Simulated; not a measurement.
# BiSBr: a short molecular-dynamics run, part 2 of 2

What does BiSBr do over 30 steps of 1 fs under a Langevin thermostat and barostat at 2000 K and 10 GPa? The cell is a randomly packed cell of 12 atoms, taken as it stands, without a relaxation.

DFT PBE, plane waves, PAW, scalar-relativistic, no spin polarisation. The steps go on from the part before.

**4. Frames and traces**

One step in 2; energies are changes from step 0; msd is the mean square displacement from the start, the centre of mass held:

```csv
time (fs),T (K),potential energy change (meV/atom),conserved energy change (meV/atom),volume (Å³/atom),pressure (GPa),msd S (Å²),msd Br (Å²),msd Bi (Å²)
0.0,1833,0.0,0.00,29.11,-1.4,0.000,0.000,0.000
2.0,1936,-5.0,0.01,29.09,-1.3,0.001,0.000,0.000
4.0,2034,-12.0,0.00,29.00,-1.1,0.004,0.000,0.000
6.0,2096,-20.5,0.00,28.87,-0.9,0.010,0.001,0.001
8.0,1864,-29.8,0.00,28.69,-0.8,0.019,0.001,0.001
10.0,1946,-39.5,-0.01,28.49,-0.4,0.030,0.002,0.001
12.0,1925,-49.9,-0.02,28.24,0.0,0.043,0.003,0.002
14.0,1916,-61.3,-0.03,27.97,0.4,0.058,0.004,0.003
16.0,2183,-74.0,-0.04,27.68,1.1,0.077,0.005,0.003
18.0,2287,-86.7,-0.05,27.37,1.9,0.099,0.005,0.004
20.0,2316,-98.3,-0.07,27.06,2.6,0.125,0.006,0.005
22.0,2447,-108.5,-0.10,26.74,3.6,0.156,0.008,0.006
24.0,2580,-115.6,-0.13,26.40,4.7,0.189,0.009,0.007
26.0,2765,-117.9,-0.16,26.03,6.1,0.227,0.011,0.008
28.0,2942,-114.6,-0.18,25.68,7.6,0.270,0.013,0.009
30.0,3058,-105.0,-0.21,25.35,9.3,0.317,0.016,0.010
```

time (fs), T (K) and a bar:
```
      0.0       1833 
      1.0       1891 #
      3.0       2052 #####
      4.0       2034 #####
      5.0       2039 #####
      7.0       2077 ######
      8.0       1864 #
      9.0       2056 #####
     10.0       1946 ###
     12.0       1925 ##
     13.0       1916 ##
     14.0       1916 ##
     16.0       2183 #########
     17.0       2131 #######
     18.0       2287 ###########
     20.0       2316 ############
     21.0       2605 ###################
     22.0       2447 ###############
     23.0       2458 ###############
     25.0       2713 ######################
     26.0       2765 #######################
     27.0       2890 ##########################
     29.0       2955 ###########################
     30.0       3058 ##############################
```

Pair distribution over the second half of the run:

```csv
r (Å),g Bi–Bi,g Bi–S,g Bi–Br
0.68,0.00,0.00,0.00
0.84,0.00,0.00,0.00
1.00,0.00,0.00,0.00
1.16,0.00,0.00,0.00
1.32,0.00,0.00,0.00
1.48,0.00,0.00,0.00
1.64,0.00,0.00,0.00
1.80,0.00,0.00,0.00
1.96,0.00,0.00,0.00
2.12,0.00,0.00,0.00
2.28,0.00,0.06,0.00
2.44,0.00,0.97,0.00
2.60,0.00,1.50,0.00
2.76,0.00,2.08,0.04
2.92,0.00,1.67,1.66
3.08,0.50,1.64,4.32
```

First peaks of g(r) (not always the tallest), and, where a minimum follows, the mean number of second-named atoms round a first-named one up to the next minimum:

```csv
pair,peak (Å),height,minimum (Å),neighbours
Bi–S,2.76,2.1,-,-
```

**5. Snapshots as a file**

Extended XYZ, with forces in eV/Å:

```xyz
12
Lattice="7.644 0.354 -0.602 0.673 6.710 -0.487 0.378 -0.196 6.800" Properties=species:S:1:pos:R:3:forces:R:3 pbc="T T T" time_fs=4.0 T=2034 dE=-0.1445
Bi    5.978    5.236    4.136   -0.729   -0.391    0.075
Bi    5.839    0.861    2.169   -0.429    0.297   -0.598
Bi    1.605    6.254    0.436    0.635   -0.050    0.136
Bi    8.107    2.719    3.844   -0.544    0.122    0.659
S     4.558    5.580    0.303   -0.103    0.167    0.449
S     6.341    3.438   -0.222   -0.111   -0.700   -1.012
S     4.003    3.548    2.195    1.331    0.420    0.345
S     4.176    1.764   -0.177    1.712   -0.046    0.529
Br    2.865    0.424    4.559    0.215    0.547   -0.015
Br    1.563    2.730    0.755   -0.956   -0.502    0.808
Br    1.249    5.347    3.484   -1.285   -0.028   -0.813
Br    3.269    3.809    5.159    0.264    0.164   -0.563
12
Lattice="7.616 0.353 -0.600 0.671 6.687 -0.485 0.376 -0.196 6.776" Properties=species:S:1:pos:R:3:forces:R:3 pbc="T T T" time_fs=8.0 T=1864 dE=-0.3571
Bi    5.963    5.221    4.117   -0.742   -0.428    0.113
Bi    5.812    0.873    2.160   -0.552    0.396   -0.522
Bi    1.591    6.212    0.446    0.731   -0.056    0.085
Bi    8.082    2.708    3.832   -0.466    0.120    0.643
S     4.467    5.602    0.319   -0.227    0.338    0.413
S     6.266    3.437   -0.255   -0.084   -0.724   -1.121
S     4.034    3.485    2.170    1.285    0.176    0.458
S     4.195    1.717   -0.132    1.759    0.007    0.509
Br    2.861    0.425    4.535    0.258    0.565   -0.075
Br    1.544    2.720    0.740   -0.900   -0.466    0.903
Br    1.257    5.342    3.469   -1.322   -0.096   -0.794
Br    3.262    3.797    5.153    0.260    0.168   -0.611
12
Lattice="7.588 0.352 -0.597 0.669 6.662 -0.484 0.375 -0.195 6.751" Properties=species:S:1:pos:R:3:forces:R:3 pbc="T T T" time_fs=11.0 T=1921 dE=-0.5337
Bi    5.947    5.205    4.100   -0.745   -0.449    0.155
Bi    5.791    0.881    2.151   -0.641    0.481   -0.436
Bi    1.579    6.174    0.450    0.787   -0.050    0.032
Bi    8.052    2.698    3.818   -0.399    0.119    0.625
S     4.396    5.605    0.339   -0.300    0.510    0.401
S     6.211    3.440   -0.284   -0.027   -0.668   -1.191
S     4.053    3.433    2.154    1.254   -0.013    0.505
S     4.202    1.679   -0.102    1.715   -0.041    0.472
Br    2.856    0.426    4.513    0.295    0.559   -0.113
Br    1.528    2.705    0.726   -0.862   -0.461    0.976
Br    1.257    5.333    3.448   -1.319   -0.159   -0.751
Br    3.259    3.781    5.145    0.244    0.170   -0.675
12
Lattice="7.539 0.350 -0.594 0.664 6.619 -0.480 0.373 -0.194 6.707" Properties=species:S:1:pos:R:3:forces:R:3 pbc="T T T" time_fs=15.0 T=2053 dE=-0.8100
Bi    5.916    5.174    4.073   -0.745   -0.467    0.224
Bi    5.749    0.888    2.131   -0.718    0.569   -0.264
Bi    1.560    6.117    0.453    0.814   -0.027   -0.052
Bi    8.000    2.681    3.792   -0.286    0.109    0.600
S     4.304    5.599    0.363   -0.311    0.782    0.388
S     6.141    3.443   -0.331    0.055   -0.554   -1.287
S     4.076    3.359    2.130    1.196   -0.235    0.553
S     4.217    1.621   -0.064    1.534   -0.163    0.363
Br    2.848    0.422    4.484    0.321    0.558   -0.162
Br    1.505    2.683    0.704   -0.777   -0.479    1.069
Br    1.246    5.311    3.411   -1.286   -0.240   -0.671
Br    3.257    3.753    5.125    0.205    0.147   -0.760
12
Lattice="7.484 0.347 -0.589 0.659 6.570 -0.477 0.370 -0.192 6.658" Properties=species:S:1:pos:R:3:forces:R:3 pbc="T T T" time_fs=19.0 T=2370 dE=-1.1129
Bi    5.881    5.137    4.039   -0.760   -0.501    0.288
Bi    5.702    0.894    2.103   -0.691    0.598    0.061
Bi    1.541    6.057    0.453    0.790    0.009   -0.153
Bi    7.946    2.658    3.765   -0.163    0.115    0.584
S     4.215    5.611    0.379   -0.219    1.060    0.360
S     6.076    3.447   -0.391    0.100   -0.422   -1.386
S     4.101    3.281    2.113    1.105   -0.341    0.595
S     4.235    1.555   -0.027    1.183   -0.312    0.107
Br    2.835    0.412    4.448    0.341    0.587   -0.200
Br    1.481    2.657    0.684   -0.621   -0.559    1.140
Br    1.228    5.281    3.369   -1.247   -0.325   -0.610
Br    3.250    3.724    5.093    0.181    0.090   -0.786
12
Lattice="7.440 0.345 -0.586 0.656 6.532 -0.474 0.368 -0.191 6.619" Properties=species:S:1:pos:R:3:forces:R:3 pbc="T T T" time_fs=22.0 T=2447 dE=-1.3021
Bi    5.851    5.111    4.012   -0.780   -0.536    0.313
Bi    5.664    0.898    2.080   -0.536    0.567    0.462
Bi    1.529    6.009    0.453    0.679    0.050   -0.236
Bi    7.902    2.641    3.746   -0.074    0.127    0.570
S     4.145    5.625    0.389   -0.044    1.208    0.357
S     6.026    3.448   -0.438    0.123   -0.358   -1.429
S     4.123    3.228    2.097    1.012   -0.301    0.639
S     4.247    1.502    0.002    0.782   -0.390   -0.272
Br    2.827    0.407    4.418    0.338    0.618   -0.222
Br    1.463    2.641    0.671   -0.498   -0.630    1.176
Br    1.213    5.257    3.330   -1.166   -0.393   -0.569
Br    3.245    3.700    5.061    0.166    0.037   -0.789
12
Lattice="7.374 0.342 -0.581 0.650 6.474 -0.470 0.364 -0.189 6.560" Properties=species:S:1:pos:R:3:forces:R:3 pbc="T T T" time_fs=26.0 T=2765 dE=-1.4147
Bi    5.803    5.068    3.976   -0.841   -0.587    0.272
Bi    5.606    0.902    2.047   -0.126    0.466    1.248
Bi    1.512    5.943    0.449    0.295    0.137   -0.393
Bi    7.834    2.619    3.718    0.046    0.120    0.532
S     4.039    5.640    0.402    0.443    1.306    0.376
S     5.959    3.440   -0.500    0.155   -0.341   -1.417
S     4.145    3.157    2.086    0.874   -0.059    0.735
S     4.260    1.420    0.031    0.060   -0.436   -1.058
Br    2.814    0.408    4.374    0.320    0.623   -0.244
Br    1.441    2.613    0.659   -0.344   -0.707    1.235
Br    1.192    5.215    3.269   -0.971   -0.487   -0.471
Br    3.244    3.653    5.017    0.089   -0.035   -0.815
12
Lattice="7.308 0.339 -0.575 0.644 6.416 -0.466 0.361 -0.188 6.502" Properties=species:S:1:pos:R:3:forces:R:3 pbc="T T T" time_fs=30.0 T=3058 dE=-1.2597
Bi    5.759    5.022    3.943   -0.892   -0.544    0.168
Bi    5.551    0.901    2.016    0.639    0.137    2.283
Bi    1.496    5.879    0.443   -0.480    0.198   -0.575
Bi    7.763    2.593    3.692    0.205    0.101    0.453
S     3.935    5.665    0.408    1.273    1.220    0.348
S     5.900    3.437   -0.570    0.195   -0.331   -1.221
S     4.162    3.073    2.081    0.587    0.428    0.767
S     4.267    1.334    0.058   -0.883   -0.394   -2.146
Br    2.796    0.413    4.328    0.338    0.614   -0.246
Br    1.421    2.583    0.651   -0.224   -0.736    1.302
Br    1.178    5.172    3.202   -0.748   -0.592   -0.324
Br    3.253    3.605    4.966   -0.010   -0.102   -0.807
```

**6. Outcome**

This closing draws on all 2 parts. Changes of volume or cell count from the first structure of part 1.

```
                              quantity                             value
                                length                  30 steps of 1 fs
      temperature, first and last step                   1833 and 3058 K
              temperature, second half  mean 2547 K, from 2053 to 3058 K
         potential energy, second half      -101 meV/atom from the start
largest change of the conserved energy                     0.21 meV/atom
           volume, first and last step           29.11 and 25.35 Å³/atom
 mean square displacement, second half    S 0.174, Br 0.009, Bi 0.006 Å²
```

**Reading.** Against a set 2000 K the second half averages 2547 K, going from 2053 to 3058 K over that half. The conserved energy strays from its start by at most 0.21 meV/atom, under 0.1 % of the mean kinetic energy, so a step of 1 fs is short enough over this time. Over the second half S atoms stand 0.4 Å (root mean square) from where they began, and the farthest move is 0.7 Å. The volume changes by -12.9 % from first to last step, and is still moving at the end, so it is no equilibrium value. A run of 30 fs with 12 atoms shows the motion but fixes no equilibrium value. The k-mesh is coarse.

The run behind this (12 atoms in its input) took 2.5 min of wall time on 2 threads (processor not recorded). The command was `dft run input.yaml --threads 2 --pin off --max-ram 2560MiB --backend cpu --events-out ev --progress --plain --runs-dir out`. The program was a development build.
